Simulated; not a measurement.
Below is a relaxed structure of Lu₂Se₃. The cell was found from a structure generator's guess, not taken from experiment.

The calculation used an electronic-structure code, DFT PBE, scalar-relativistic, plane waves, PAW. Cutoff 420 eV, Γ-centred mesh, Gaussian smearing, no spin polarisation.

```xyz
5
Lattice="6.9674 0.0000 0.0000 -3.4837 6.0339 0.0000 0.0000 0.0000 3.6276" Properties=species:S:1:pos:R:3 pbc="T T T"
Lu    0.0000    4.0226    1.8138
Lu    3.4837    2.0113    1.8138
Se    1.3432    2.3264    0.0000
Se    4.2810    0.0000    0.0000
Se   -2.1405    3.7075    0.0000
```

Energies over the elements count from the elements' standard structures at the same level, with no fitted energy shifts.

Question: What space group does it have?

Answer: P-62m (No. 189). Conventional cell: a = 6.967 Å, c = 3.628 Å. Lu is surrounded by 6 Se at 2.82 Å; around Se lie 4 Lu at 2.82 Å.

Question: How far does it lie from the elements in energy?

Answer: −1.642 eV/atom. It lies below the elements, which doesn't yet make it stable against other compounds or structures.

Question: Is it a metal?

Answer: No, the gap on the 6×6×8 mesh is 1.23 eV.

The last run used a 6×6×8 mesh (in the run's order of axes) for its 5-atom cell and Gaussian smearing of 0.02 eV. Kohn–Sham gaps at this level usually fall short of measured ones. The reference form of Se is held partly by dispersion forces, which this level lacks. A structure relaxed within its symmetry needn't be a true minimum.

Wall times with 5 atoms in the input, where recorded: PBE single point, 35 s; PBE cell relaxation (3 runs), 54 s to 20 min each. They ran on one thread of Intel Xeon at 2.5 GHz (Skylake/Cascade Lake). Launch command: `dft run input.yaml --threads 1 --pin off --max-ram 2560MiB --backend cpu --events-out ev --progress --plain --runs-dir out`. This isn't a like-for-like benchmark. The hosts were shared, so the times are rough. The program was a development build.
